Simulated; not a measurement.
## Energy ranking of Cs4Al3Os structures

The calculation used an electronic-structure code, DFT PBE, scalar-relativistic, plane waves, PAW. All cells share a 420 eV cutoff and Γ-centred k meshes spaced at most about 0.3 Å⁻¹ (about 0.25 or finer for metals, 2π included). Spin is collinear.

Energies over the elements count from the elements' standard structures at the same level, with no fitted energy shifts.

Temperature and zero-point effects are left out. The comparison covers the computed candidates alone. Spin–orbit coupling, which can matter for Os, is left out. Another magnetic order may lie lower.

Invented guesses were relaxed alike, and ends that match in structure, energy and magnetic state were merged. ΔE counts from the first row. Coordination counts all near atoms (those within 1.25 times the shortest distance at each site; a plus sign parts nearer from farther groups; a slash parts the counts of unlike sites). The ends were matched against large subsets of the Crystallography Open Database and the Materials Project, so a missing match doesn't prove that a structure is unreported.

| # | reached from | type and space group | atoms | Å³/atom | coordination | ΔE (meV/atom) | gap on mesh (eV) | moments | in databases |
| --- | --- | --- | --- | --- | --- | --- | --- | --- | --- |
| 1 | Ca4ZnAg3 type (Pmm2) | Pmm2 (No. 25) | 8 | 44.6 | Cs 2+7/15/7+8, Al 2, Os 2 | 0 | 0.00 | parallel, 0.7 μB | no match |
| 2 | CrNi3Sb4 type (P-3m1) | P-3m1 (No. 164) | 8 | 45.1 | Cs 13/6+7, Al 2, Os 2 | 25 | 0.00 | parallel, 0.8 μB | no match |
| 3 | random cell | P6/mmm (No. 191) | 8 | 47.6 | Cs 6+6, Al 2, Os 2 | 85 | 0.00 | parallel, 0.8 μB | no match |

The lowest: Space group Pmm2 (No. 25), orthorhombic, a = 4.644 Å, b = 6.079 Å, c = 12.653 Å. Around Cs on its first site lie 1 Os at 3.84 Å, 6 Al at 4.02–4.17 Å and 8 Cs at 4.47–4.75 Å; Cs on its second site has 2 Os at 3.64 Å, 5 Al at 4.05–4.17 Å, 2 Cs at 4.23 Å and 6 Cs at 4.64–4.65 Å; Cs on its third site has 2 Al at 3.75 Å, 1 Al at 3.98 Å, 4 Os at 4.12 Å and 8 Cs at 4.23–4.64 Å; Al on its first site is surrounded by 2 Al at 2.51 Å and 7 Cs at 4.02–4.17 Å; around Os lie 2 Al at 2.42 Å, 3 Cs at 3.64–3.84 Å and 4 Cs at 4.12 Å; 3 more sites not described. Its energy over the elements is +0.54 eV/atom. It can't be a ground state, since the elements alone are lower. An observed structure of this formula, if there is one, may be missing.

```cif
data_structure
_symmetry_space_group_name_H-M 'Pmm2'
_symmetry_Int_Tables_number 25
_cell_length_a 4.6437
_cell_length_b 6.0788
_cell_length_c 12.6535
_cell_angle_alpha 90.000
_cell_angle_beta 90.000
_cell_angle_gamma 90.000
_cell_volume 357.19
loop_
_atom_site_label
_atom_site_type_symbol
_atom_site_symmetry_multiplicity
_atom_site_Wyckoff_symbol
_atom_site_fract_x
_atom_site_fract_y
_atom_site_fract_z
_atom_site_occupancy
Cs1 Cs 1 d 0.50000 0.50000 0.82974 1
Cs2 Cs 1 c 0.50000 0.00000 0.36734 1
Cs3 Cs 1 a 0.00000 0.00000 0.64675 1
Cs4 Cs 1 b 0.00000 0.50000 0.15768 1
Al1 Al 1 c 0.50000 0.00000 0.03748 1
Al2 Al 1 a 0.00000 0.00000 0.96147 1
Al3 Al 1 b 0.00000 0.50000 0.47328 1
Os1 Os 1 d 0.50000 0.50000 0.52625 1
```

The second: Space group P-3m1 (No. 164), trigonal, a = 6.499 Å, c = 9.875 Å. Around Cs on its first site lie 3 Os at 3.85 Å, 3 Al at 4.06 Å, 3 Cs at 4.13 Å, 4 Cs at 4.46–4.64 Å and 3 Al at 4.98 Å; Cs on its second site has 6 Al at 3.94–3.98 Å and 7 Cs at 4.46–4.64 Å; Al on a site of symmetry -3m has 2 Al at 2.53 Å and 6 Cs at 3.98 Å; Os is surrounded by 2 Al at 2.41 Å and 6 Cs at 3.85 Å; 1 more site not described. Counting all near atoms, the first has Cs 2+7/15/7+8, Al 2, Os 2 and the second has Cs 13/6+7, Al 2, Os 2. Cells relaxed within their symmetry can be saddle points.

```cif
data_structure
_symmetry_space_group_name_H-M 'P-3m1'
_symmetry_Int_Tables_number 164
_cell_length_a 6.4987
_cell_length_b 6.4987
_cell_length_c 9.8749
_cell_angle_alpha 90.000
_cell_angle_beta 90.000
_cell_angle_gamma 120.000
_cell_volume 361.18
loop_
_atom_site_label
_atom_site_type_symbol
_atom_site_symmetry_multiplicity
_atom_site_Wyckoff_symbol
_atom_site_fract_x
_atom_site_fract_y
_atom_site_fract_z
_atom_site_occupancy
Cs1 Cs 2 d 0.66667 0.33333 0.41235 1
Cs2 Cs 2 d 0.66667 0.33333 0.86442 1
Al1 Al 1 a 0.00000 0.00000 0.00000 1
Al2 Al 2 c 0.00000 0.00000 0.74402 1
Os1 Os 1 b 0.00000 0.00000 0.50000 1
```

Some candidate types were left out of the draw beforehand, so a known form may be missing.
